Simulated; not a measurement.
# One structure, 3 elements: Li3Al2, Li3Ga2, Li3In2

Plane-wave DFT with scalar-relativistic PAW potentials, cutoff 420 eV, Γ-centred meshes chosen by cell and gap, Gaussian smearing with energies taken to zero width. Every cell was relaxed (cell and atoms) in a run of its own, within the symmetry of its start. Functional: PBE.

All members share space group P-3m1 and the same sites; only the element on one set of sites changes (Al, Ga, In). Members needn't be the stable form of their composition. Energies over the elements, where given, are against the elements' standard states in the same functional (H₂, N₂, O₂ and halogens uncorrected, Hg as a solid). The first member:

Space group P-3m1 (No. 164). a = 4.427 Å, b = 4.427 Å, c = 5.648 Å, α = 90.00°, β = 90.00°, γ = 120.00°
| atom | site | symmetry | x | y | z |
| --- | --- | --- | --- | --- | --- |
| Li | 1a | -3m. | 0.0000 | 0.0000 | 0.0000 |
| Li | 2d | 3m. | 0.3333 | 0.6667 | 0.6307 |
| Al | 2d | 3m. | 0.3333 | 0.6667 | 0.1105 |

| compound | V (Å³/atom) | a (Å) | c (Å) | energy over elements (eV/atom) |
| --- | --- | --- | --- | --- |
| Li3Al2 | 19.18 | 4.427 | 5.648 | -0.052 |
| Li3In2 | 22.32 | 4.696 | 5.845 | -0.221 |

Question: Predict the member with Ga.

Answer: V (Å³/atom) 17.95, a (Å) 4.341, c (Å) 5.500, energy over elements (eV/atom) -0.234. Interpolating linearly in period between Al and In would give 20.75 Å³/atom (15.6 % too large), with -0.136 eV/atom over the elements. Over the whole series the volume has no steady trend down the group (least for Ga); all are metallic on the mesh; binding against the elements is strongest for Ga. Ga is no larger than Al here (17.95 against 19.18 Å³/atom), as one expects from the filled 3d shell's poor screening.

Time and hardware: 7 timed runs behind this needed 1.9 to 69 s of wall time each (median 28 s), on one thread of various Arm Neoverse and Intel Xeon processors (where recorded). Launch command of the longest: `dft run input.yaml --threads 1 --pin off --max-ram 2560MiB --backend cpu --events-out ev --progress --plain --runs-dir out`. Some hosts were shared, and the program was a development build.
